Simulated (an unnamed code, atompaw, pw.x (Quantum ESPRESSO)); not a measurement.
# Equation-of-state test of one PAW (atompaw) potential (Sb)

* Element: antimony
* Generator: atompaw 4.2.0.5
* Type: PAW
* Functional: PBE
* Relativity: scalar-relativistic
* Frozen core: [Kr]
* Valence charge: 15
* Reference configuration: 4d10 5s1 5p4
* Partial waves: 5s (bound): rc 2.10 bohr; 5s channel at -0.45 Ry: rc 2.10 bohr; 5p (bound): rc 2.10 bohr; 5p channel at 0.6 Ry: rc 1.95 bohr; 4d (bound): rc 2.10 bohr; 4d channel at -1.75 Ry: rc 2.10 bohr
* Local potential: bessel scheme, radius 2.00 bohr
* Core correction: smooth core density matched at 2.05 bohr
* Augmentation charge: besselshape compensation charge, radius 1.80 bohr; PAW radius 2.10 bohr; waves and projectors: custom polynom vanderbiltortho

Atomic tests: cutoffs needed: 35 Ry and 55 Ry (the cutoffs (Ry, on a coarse ladder) from which the occupation-weighted sum of valence levels, in a spherical-Bessel basis at the reference potential, stays within 10 and 1 mRy of its value at 400 Ry); ghost test: no extra level below or beside the all-electron valence levels (s, p, d, f tested) (spherical-Bessel basis up to 400 Ry, 20 bohr box); lowest eigenvalue of the overlap operator: 0.08 (s channel).

Crystal test: fcc Sb in pw.x 7.5, no spin, 12³ k-points, Fermi–Dirac smearing 0.01 Ry, cutoffs 70/700 Ry. The reference is all-electron LAPW (unnamed code) with the same functional, mesh and smearing; V0 and B0 come from Birch–Murnaghan fits to the pressures at five volumes. Errors are pseudo minus all-electron; Δ is the rms difference of the E(V) curves that follow from these fits, minima aligned, over ±6 % about the mean V0. Mesh and smearing are coarse, so the numbers serve the comparison and aren't converged zero-temperature values; the lattice is a test structure that the element need not adopt.

All-electron: a0 = 4.797 Å (V0 = 27.60 Å³/atom), B0 = 57.8 GPa.

How far does the potential miss the all-electron equation of state?

mean pressure error (GPa): +0.48; a0 (Å): 4.809; a0 error (%): +0.26; B0 error (%): +0.3; Δ (meV/atom): 2.8.

```json
{"V (Å³/atom)": "26.216", "P all-electron (GPa)": "3.31", "P pseudo (GPa)": "3.92"}
{"V (Å³/atom)": "26.906", "P all-electron (GPa)": "1.55", "P pseudo (GPa)": "2.08"}
{"V (Å³/atom)": "27.596", "P all-electron (GPa)": "-0.00", "P pseudo (GPa)": "0.46"}
{"V (Å³/atom)": "28.286", "P all-electron (GPa)": "-1.35", "P pseudo (GPa)": "-0.95"}
{"V (Å³/atom)": "28.976", "P all-electron (GPa)": "-2.54", "P pseudo (GPa)": "-2.16"}
```

At the middle volume, how do free energy and pressure move when the wave cutoff is lowered (ecutrho held at 700 Ry)?

| cutoff (Ry) | shift of F (meV/atom) | shift of P (GPa) |
| --- | --- | --- |
| 32 | +144.7 | -3.46 |
| 42 | +18.5 | -0.16 |
| 56 | +6.4 | -0.34 |

Input at the middle volume:

```
&control
  calculation='scf', prefix='x', pseudo_dir='./', outdir='./tmp', tstress=.true., disk_io='low'
/
&system
  ibrav=0, nat=1, ntyp=1, ecutwfc=70, ecutrho=700, nbnd=15,
  occupations='smearing', smearing='fd', degauss=0.01
/
&electrons
  conv_thr=1e-09, mixing_beta=0.4, electron_maxstep=70
/
ATOMIC_SPECIES
Sb 1.0 Sb.UPF
CELL_PARAMETERS angstrom
  0.00000000 2.39849443 2.39849443
  2.39849443 0.00000000 2.39849443
  2.39849443 2.39849443 0.00000000
ATOMIC_POSITIONS crystal
Sb 0.0000 0.0000 0.0000
K_POINTS automatic
12 12 12 0 0 0
```

```bash
pw.x < Sb.scf.in > Sb.scf.out
```

Lines of the output:

```
Message from routine setup:
     using ibrav=0 with symmetry is DISCOURAGED, use correct ibrav instead
     lattice parameter (alat)  =       6.4099  a.u.
     unit-cell volume          =     186.2270 (a.u.)^3
     number of electrons       =        15.00
     number of Kohn-Sham states=           15
     kinetic-energy cutoff     =      70.0000  Ry
     charge density cutoff     =     700.0000  Ry
     scf convergence threshold =      1.0E-09
     Exchange-correlation= SLA PW PBX PBC
     number of k points=    72  Fermi-Dirac smearing, width (Ry)=  0.0100
     iteration #  1     ecut=    70.00 Ry     beta= 0.40
     total energy              =    -475.80750657 Ry
     estimated scf accuracy    <       0.00355751 Ry
     iteration #  2     ecut=    70.00 Ry     beta= 0.40
     total energy              =    -475.80759049 Ry
     estimated scf accuracy    <       0.00098381 Ry
     iteration #  3     ecut=    70.00 Ry     beta= 0.40
     total energy              =    -475.80775063 Ry
     estimated scf accuracy    <       0.00005188 Ry
     iteration #  4     ecut=    70.00 Ry     beta= 0.40
     c_bands:  1 eigenvalues not converged
     c_bands:  1 eigenvalues not converged
     c_bands:  1 eigenvalues not converged
     c_bands:  1 eigenvalues not converged
     total energy              =    -475.80786623 Ry
     estimated scf accuracy    <       0.00000108 Ry
     iteration #  5     ecut=    70.00 Ry     beta= 0.40
     c_bands:  2 eigenvalues not converged
     c_bands:  3 eigenvalues not converged
     c_bands:  3 eigenvalues not converged
     c_bands:  3 eigenvalues not converged
     [... 24 repeated lines left out ...]
     total energy              =    -475.80788973 Ry
     estimated scf accuracy    <       0.00000042 Ry
     iteration #  6     ecut=    70.00 Ry     beta= 0.40
     [... 2 repeated lines left out ...]
     total energy              =    -475.80789145 Ry
     estimated scf accuracy    <       0.00000012 Ry
     iteration #  7     ecut=    70.00 Ry     beta= 0.40
     total energy              =    -475.80789168 Ry
     estimated scf accuracy    <          1.0E-09 Ry
     iteration #  8     ecut=    70.00 Ry     beta= 0.40
     [... 30 repeated lines left out ...]
     the Fermi energy is    11.5213 ev
!    total energy              =    -475.80789171 Ry
     estimated scf accuracy    <          1.1E-10 Ry
     smearing contrib. (-TS)   =      -0.00319790 Ry
     The total energy is F=E-TS. E is the sum of the following terms:
     one-electron contribution =     -65.31286059 Ry
     hartree contribution      =      44.49491305 Ry
     xc contribution           =     -18.90511650 Ry
     ewald contribution        =    -113.79972604 Ry
     one-center paw contrib.   =    -322.28190373 Ry
     convergence has been achieved in   8 iterations
          total   stress  (Ry/bohr**3)                   (kbar)     P=        4.58
```

The run at the middle volume (72 k-points, 8 iterations) took about 66 s on one core of a shared host (Intel(R) Xeon(R) Platinum 8488C, 96 threads, 372 GiB, load 68).
